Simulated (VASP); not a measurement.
# AlN: electric field gradients, 5 variants

AlN, P6_3mc (no. 186), 4 atoms in the cell. PBE, electric field gradients; PAW potentials Al, N (PBE set).

| Cell | Vzz of N (V/Å²) | Vzz of Al (V/Å²) | Time (s) |
|---|---|---|---|
| strain = -0.02 | -4.52 | -2.25 | 8.5 |
| strain = -0.01 | -2.47 | 0.23 | 7.4 |
| as given | -0.45 | 2.60 | 7.9 |
| strain = 0.01 | 1.55 | 4.87 | 7.7 |
| strain = 0.02 | 3.52 | 7.04 | 8.1 |

Limits: The strain is along z alone, with the lattice in the plane and the fractional coordinates held.

## Input of the first row

INCAR:
```
SYSTEM = AlN
GGA = PE
PREC = Accurate
ENCUT = 600
EDIFF = 1E-7
LREAL = .False.
LASPH = .True.
ALGO = Normal
NELM = 120
LWAVE = .False.
LCHARG = .False.
ISMEAR = 0
SIGMA = 0.02
KPAR = 4
LEFG = .True.
QUAD_EFG = 146.6 20.44
```

KPOINTS:
```
k-points
0
Gamma
  9 9 5
```

POSCAR:
```
AlN
1.0
    3.1130000000      0.0000000000      0.0000000000
   -1.5565000000      2.6959370820      0.0000000000
    0.0000000000      0.0000000000      4.8813800000
Al N
2 2
Direct
    0.6666666667      0.3333333333      0.5000000000
    0.3333333333      0.6666666667      0.0000000000
    0.6666666667      0.3333333333      0.8800000000
    0.3333333333      0.6666666667      0.3800000000
```

Commands:
```
cat potpaw_PBE.64/Al/POTCAR potpaw_PBE.64/N/POTCAR > POTCAR
mpirun -np 4 vasp_std > vasp.out
```

VASP 6.6.1 took 8.5 s on 4 cores (Intel Xeon Platinum 8488C (Sapphire Rapids)), a shared host.
